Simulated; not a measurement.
## A series in volume per atom on P2O3

Equation of state of a cubic crystal from periodic Kohn-Sham density functional theory without spin; pressure corrected for the finite basis. The results are calculated, by a development build.

Cell of the first row (space group Pn-3m, No. 224):
```
cell vectors (Å)
   4.7340     0.0000     0.0000
   0.0000     4.7340     0.0000
   0.0000     0.0000     4.7340
atoms (fractions of the cell vectors)
P   0.25000  0.25000  0.25000
P   0.75000  0.75000  0.25000
P   0.75000  0.25000  0.75000
P   0.25000  0.75000  0.75000
O   0.50000  0.00000  0.00000
O   0.00000  0.50000  0.00000
O   0.00000  0.00000  0.50000
O   0.50000  0.50000  0.00000
O   0.50000  0.00000  0.50000
O   0.00000  0.50000  0.50000
```

Settings of every row: formula P2O3; structure type cubic X2O3; functional PBE; spin treatment none; k mesh 8x8x8; occupation method fermi-dirac; occupation width 0.061225619 eV; wave cutoff 700 eV; datasets hard PAW; density cutoff ratio 4.

Limits: a cubic model structure, not a phase known at ambient conditions; modest k-mesh, values are not fully converged in k.

```csv
row,volume per atom (Å³),pressure (GPa),energy above lowest point (meV/atom)
1,10.609,9.286,18.83
2,10.835,?,?
3,11.061,2.851,2.01
4,11.286,0.041,0
5,11.512,-2.527,1.78
6,11.738,-4.867,7.01
7,11.963,-6.992,15.39
```

Question: what pressure and energy above lowest point should row 2 give?

Worked fit of pressure. Take u = (V_r/V)^(2/3) − 1 with V_r = 11.399 Å³ an atom, which is twice the finite (Eulerian) strain; such expansions in the strain, on which the Birch-Murnaghan equation of state is built, carry the rest volume and the bulk modulus. The shown rows have u = 0.04905, 0.02027, 0.00666, -0.00655, -0.01935, -0.03168. Least squares give pressure = −1.2688 + 194.25 × u + 427.54 × u² GPa; a straight line predicts inner rows, each left out in turn, worse (root mean square 0.29 against 0.0065 GPa). The rows lie off it by -0.002, 0.007, -0.003, -0.004, 0.000, 0.002 (root mean square 0.0037 GPa). The pressure vanishes at u = 0.0064, or V = 11.29 Å³ an atom, and there the bulk modulus at fixed shape and fractions is B = −V dP/dV = (2/3)(1 + u) dP/du = 134 GPa. The withheld row has u = 0.03441, so the fit gives −1.2688 + 194.25 × (0.03441) + 427.54 × (0.03441)² = 5.922 GPa.

The calculation gave 5.924 GPa. The fit lies 0.002 GPa (0.012 % of the column's range) below it; its largest miss of a shown row is 0.007 GPa.

Worked fit of energy above lowest point. Take u = (V_r/V)^(2/3) − 1 with V_r = 11.399 Å³ an atom, which is twice the finite (Eulerian) strain; such expansions in the strain, on which the Birch-Murnaghan equation of state is built, carry the rest volume and the bulk modulus. The shown rows have u = 0.04905, 0.02027, 0.00666, -0.00655, -0.01935, -0.03168. Least squares give energy above lowest point = 0.436 − 134.86 × u + 10544.9 × u² − 3056 × u³ meV/atom; a parabola predicts inner rows, each left out in turn, worse (root mean square 0.061 against 0.0099 meV/atom). The rows lie off it by 0.00, 0.00, 0.00, 0.01, -0.01, 0.00. Its lowest point lies at u = 0.0064, or V = 11.29 Å³ an atom, and the curvature there gives the bulk modulus at fixed shape and fractions, B = (4/9)(1 + u)² E″(u)/V = 134 GPa. The withheld row has u = 0.03441, so the fit gives 0.436 − 134.86 × (0.03441) + 10544.9 × (0.03441)² − 3056 × (0.03441)³ = 8.16 meV/atom.

The calculation gave 8.16 meV/atom. The fit meets it to the printed digit.
